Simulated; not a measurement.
Structure types of InSb were relaxed at one common pressure (all-electron LAPW under PBE, scalar-relativistic, no spin polarisation, zero temperature). They take these volumes:

```tsv
type	space group	V (Å³/atom)
rocksalt	Fm-3m	25.11
CsCl	Pm-3m	23.67
zincblende	F-43m	30.59
wurtzite	P6_3mc	30.56
NiAs	P6_3/mmc	25.23
```

Problem. At about which pressure, and is the densest type also the lowest in enthalpy?

Solution. 10 GPa. The densest is CsCl, and it is also the lowest in enthalpy among these.

Cost: 5 timed runs behind this (inputs of 2 to 4 atoms) took 34 s to 2.3 min of wall time each (median 54 s), on one thread of Arm Neoverse V2. The hosts were shared, and the program was a development build.
